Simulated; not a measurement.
Suppose Gd2O3 takes space group R32 (No. 155), with Gd on 6c; O on 9e. Recipe of this trial structure of Gd2O3: species swapped into a database cell of Ni3S2, with O on the Ni sites and Gd on the S sites.

These are results of DFT PBE, scalar-relativistic, plane waves, PAW, not measurements. Cutoff 420 eV, Γ-centred mesh, Gaussian smearing, collinear spin.

Formation energies are uncorrected and refer to the elements' standard structures at the same level (O₂ as a molecule).

Question: Which cell and coordinates does it relax to?

Answer:

Space group R32:H (No. 155). a = 5.717 Å, b = 5.717 Å, c = 8.317 Å, α = 90.00°, β = 90.00°, γ = 120.00°
```
atom  site  symmetry       x       y       z
  Gd    6c        3. 0.3333  0.6667  0.9587
   O    9e        .2  0.3333  0.3738  0.1667
```

Gd has 6 O at 2.28–2.41 Å; O has 4 Gd at 2.28–2.41 Å and 4 O at 2.80–2.90 Å. Another local minimum with the same sites may exist.

Question: Where does its energy lie, and is it a metal?

Answer: The formation energy is −3.279 eV/atom. The gap on the 6×6×6 mesh of the 5-atom cell is 2.54 eV. The net moment per atom is 2.80 μB and the moment by site is Gd 6.8 (×2) μB.

The last run used collinear spin and Gaussian smearing of 0.02 eV. Kohn–Sham gaps at this level usually fall short of measured ones. The 4f shell of Gd is treated without a Hubbard U, which places its levels poorly. The magnetic state reached may not be the lowest. Symmetry constrained the relaxation, so the result can be a saddle point. Another cell of the same search, in P-3m1, lies 132 meV/atom lower, so this cell isn't the stable form at this level. Site moments count only spheres around the atoms; the net moment includes the space between them.

Timing: 3 of the runs behind this (PBE cell relaxation; inputs of 5 to 10 atoms) needed 77 s to 4.3 min of wall time each, on one thread of Intel Xeon at 2.5 GHz (Skylake/Cascade Lake). Launch command: `dft run input.yaml --threads 1 --pin off --max-ram 2560MiB --backend cpu --events-out ev --progress --plain --runs-dir out`. The hosts were shared with other jobs. The program was a development build.
